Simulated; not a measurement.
Input

```yaml
crystal:
  lattice:
    - [3.4120273432, 0.0, 0.0]
    - [-1.7060136716, 2.9549023576, 0.0]
    - [0.0, 0.0, 11.2348607475]
  atoms:
    - { symbol: Sn, position: [0.0, 0.0, 1.0] }
    - { symbol: Sn, position: [0.0, 0.0, 0.5] }
    - { symbol: Sn, position: [0.3333333333, 0.6666666667, 0.25] }
    - { symbol: Sn, position: [0.6666666667, 0.3333333333, 0.75] }
hamiltonian:
  xc: blyp
  pseudopotentials:
    kind: paw
    paw:
      Sn: "pseudopotentials/Sn.paw"
basis:
  ecutwfc: 420
  fft_grid_basis: typed
kpoints:
  mp_grid: { grid: [12, 12, 3], shift: [0, 0, 0] }
magnetization:
  spin_polarized: false
scf:
  occupations: { method: fermi_dirac, width: 0.1 }
  lower_state_search: "off"
output:
  stress: true
```

Output

```
Engine: dft, x86_64-unknown-linux-gnu
Pseudopotentials: kind: paw
Pseudopotential: Sn, paw, valence charge 14, recommended cutoff 420 eV (normal) 
Functional definition: BLYP
  parameter beta = 0.0042
  parameter a = 0.04918
  parameter b = 0.132
  parameter c = 0.2533
  parameter d = 0.349
  exchange = b88_x(beta = beta)
  correlation = lyp_c(a = a, b = b, c = c, d = d)
Crystal: 4 atoms, lattice volume = 113.272 Å³
Basis set: ecut = 420 eV, 2185 PW (Γ), exchange–correlation on 48×48×160 points (8 copies of the dense FFT grid, shifted against one another)
Bands: 32, of which v1, the nominal top of the filled ones, is band 28 counted from 1 (27 counted from 0)
Symmetry: 24 space group operations
Space group: P63/mmc (ITA 194), of the structure as read, at distance tolerance 4.8e-5 Å
k-points: 38 of 432
Non-local potential: Sn, projectors of the file, l = 0: 2, l = 1: 2, l = 2: 2, l = 3: 2
PAW form: soft (Blöchl's): semilocal exchange-correlation on the pseudo side does not see the compensation charge
PAW frozen core: Sn, regenerated for the run's functional, and the local potential with it (the file was generated under x = pbe(κ = 0.804, μ = 0.2195149727645171), c = pbe(β = 0.06672455060314922))
PAW one-centre angular grid: Sn, 590 points (default); XC on 64 Gauss nodes
Initial density: superposition of atomic densities (neutral atoms: chi_scale 0, normalization atom), corrected by the library's trained network
Initial wavefunctions: pseudopotential atomic-orbital guess
Functional: x = b88, c = lyp
SCF iter   1: F=—  HF=-24161.502663 eV  |F-HF|=—  |Δ(HF+E_count)|=         —  Δρ=6.93e-3  dr2=4.14e-2  ethr=1.77e-3  ⟨swp⟩=7.6  Hψ=10918  notcnv=0
automatic band count: the SCF goes on with 36 bands, as 32 were too few: the levels above may hold too much charge
SCF iter   2: F=—  HF=-24161.497103 eV  |F-HF|=—  |Δ(HF+E_count)|=   5.56e-3  Δρ=4.50e-3  dr2=1.91e-2  ethr=7.39e-5  ⟨swp⟩=1.1  Hψ=1677  notcnv=0
SCF iter   3: F=—  HF=-24161.496001 eV  |F-HF|=—  |Δ(HF+E_count)|=   1.10e-3  Δρ=1.06e-3  dr2=1.20e-3  ethr=3.41e-5  ⟨swp⟩=2.0  Hψ=1635  notcnv=0
SCF iter   4: F=—  HF=-24161.495808 eV  |F-HF|=—  |Δ(HF+E_count)|=   1.93e-4  Δρ=2.75e-4  dr2=1.26e-4  ethr=2.14e-6  ⟨swp⟩=2.0  Hψ=2393  notcnv=0
SCF iter   5: F=—  HF=-24161.495848 eV  |F-HF|=—  |Δ(HF+E_count)|=   3.95e-5  Δρ=1.56e-4  dr2=1.94e-5  ethr=2.25e-7  ⟨swp⟩=3.0  Hψ=2632  notcnv=0
SCF iter   6: F=—  HF=-24161.495846 eV  |F-HF|=—  |Δ(HF+E_count)|=   1.95e-6  Δρ=2.76e-5  dr2=1.12e-6  ethr=3.46e-8  ⟨swp⟩=2.0  Hψ=2395  notcnv=0
SCF iter   7: F=-24161.495847 eV  HF=-24161.495847 eV  |F-HF|=7.38e-9  |Δ(HF+E_count)|=   1.25e-6  Δρ=4.35e-6  dr2=1.80e-8  ethr=1.79e-10  ⟨swp⟩=3.2  Hψ=4875  notcnv=0
SCF 1 converged in 7 iterations: F = -24161.495847 eV  dr2 = 1.80e-8
SCF converged after 7 iterations
Free energy (F): -24161.495847 eV
Harris-Foulkes:  -24161.495847 eV  (|F-HF|=7.38e-9)
Internal energy: -24161.418929 eV  (E = F + TS)
E sigma→0 (E₀):  -24161.457388 eV
Entropy (-TS):   -0.076918 eV (-19.230 meV/atom)
Fermi energy:    10.731130 eV
--- Per-component energies (eV) ---
  E_band       = -330.779163
  E_kinetic    = 747.311807
  E_local      = -3415.070783  (includes V_loc(G=0)·N_el)
  E_nonlocal   = -133.637828
  E_hartree    = 2121.274490
  E_xc         = -1522.452314
  E_vxc        = -379.017492  (∫ρ·V_xc dr)
  E_paw        = -16609.684847  (= ΣΔE_a)
  E_vpaw       = -1392.921989  (= ΣTr[D̂ρ^β])
  E_aug_tail   = -0.000002  (compensation charges beyond the density's cutoff)
  E_ewald      = -5348.654345
  E_core_change = -0.505108  (= ΣΔE_core)
  E_smearing   = -0.076918  (= −TS)
  E_closure    = -0.000000  (closes the sum)
  Σ components = -24161.495847   (vs F -24161.495847, Δ=0.00e0)
--- Stress (GPa, compression-positive) ---
        3.835047       0.000000       0.000000
        0.000000       3.835047       0.000000
        0.000000       0.000000       3.292439
  P = ⅓ Tr σ = 3.6542 GPa (36.542 kbar)
```

Command:

```sh
dft run input.yaml --threads 2 --pin off --max-ram 5120MiB --backend cpu --events-out ev --progress --plain --runs-dir out
```

On 2 threads of Intel(R) Xeon(R) 6975P-C (Granite Rapids) (shared host) this took about 2.4 s of wall time and 4.5 s of CPU time.
